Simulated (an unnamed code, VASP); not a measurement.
## One calculation of Na2S, two programs

```
CELL_PARAMETERS angstrom
0.00000 3.25543 3.43123
3.25543 0.00000 3.43123
3.25543 3.25543 0.00000
ATOMIC_POSITIONS crystal
S 0.00000 0.00000 0.00000
Na 0.25000 0.25000 0.25000
Na 0.75000 0.75000 0.75000
```

Change from the starting cell: uniaxial_z strain +5.4%.

Alike in both runs: task single point; functional r2SCAN; k mesh 8 × 8 × 8; no spin polarisation.

|  | VASP | unnamed code |
| --- | --- | --- |
| version | VASP 6.6.1 | unnamed code |
| potentials or method | VASP PAW PBE potentials, release 64 (S, Na_pv) | plane waves, PAW |
| plane-wave cutoff (eV) | 520 | 500 |
| occupations | gaussian, width 0.01 eV | fixed |
| valence electrons in the cell | 20 | 24 |

VASP gave:

| Quantity | Value |
| --- | --- |
| gap on the k mesh at the Fermi level (eV) | 2.88 |
| pressure (GPa) | -1.6 |
| largest component of the traceless stress (GPa) | 1.48 |

Question: What did the unnamed code give for the same quantities?

Answer: gap on the k mesh at the Fermi level (eV): 2.86; pressure (GPa): -1.5; largest component of the traceless stress (GPa): 1.46.

The two sets of potentials don't hold the same shells in valence.

Caveats: the PAW data sets were made with another functional, which shifts forces and pressure a little (VASP). A k mesh can miss the band edges.

How long it took:

- unnamed code: 3 s of wall time on 4 threads (processor not recorded), started by `dft run input.yaml --threads 4 --pin off --max-ram 3686MiB --backend cpu --events-out ev --progress --plain --runs-dir out`.

Each time is that of a single run on a host shared with other jobs, which can slow it. A run may also have computed things that aren't shown. The unnamed code was a development build. These times show the scale of the cost.
